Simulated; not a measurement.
## MnCuI2, a known structure type with other elements, at an estimated volume

```
Cu Mn I
1.0
     0.00000    4.00055    0.00000
     3.83548   -2.00027    0.00000
     2.06229    0.00000   -7.91724
Cu Mn I
1 1 2
Direct
  0.50000 0.00000 0.50000
  0.00000 0.00000 0.00000
  0.41600 0.83200 0.85700
  0.58400 0.16800 0.14300
```

Method: PBEsol, no spin polarisation; PAW, plane waves to 420 eV, 9×9×4 Γ-centred mesh, fermi-dirac occupations (width 0.1 eV), atoms fixed.

(1) Give the Bader charges.

(2) What do density and ELF say about some of the short contacts?

(3) What does the stress say?

(4) Metal or insulator?

Origin: a known structure type with other elements, at an estimated volume, so it need not be a known compound. Caveats: no spin polarisation, so a magnetic state may lie lower; atoms or cell far from equilibrium.

Answers

(1) Bader charges in e: Mn +0.44, Cu +0.14, I -0.29. In the mean Mn gives up most and I takes most.

(2) Mn–I at 2.48 Å: least valence density 0.47 e/Å³ and ELF 0.20 there. Cu–I at 2.83 Å: least valence density 0.26 e/Å³ and ELF 0.25 there. Both are smooth PAW fields, read partly inside the augmentation spheres.

(3) The pressure is -1.0 GPa (compression positive), so with the atoms held at these fractions the cell would first shrink; the forces are large, so a full relaxation may end otherwise. The principal stresses -6.3, -0.9, 4.1 GPa differ, so its shape would change too.

(4) It is a metal, with about 3.5 states/eV a cell as the mean within 0.25 eV of the Fermi level, mostly Mn d (77 %).

Run time: the run behind this (4 atoms in its input) took 44 s of wall time on one thread (processor not recorded). The program was a development build.
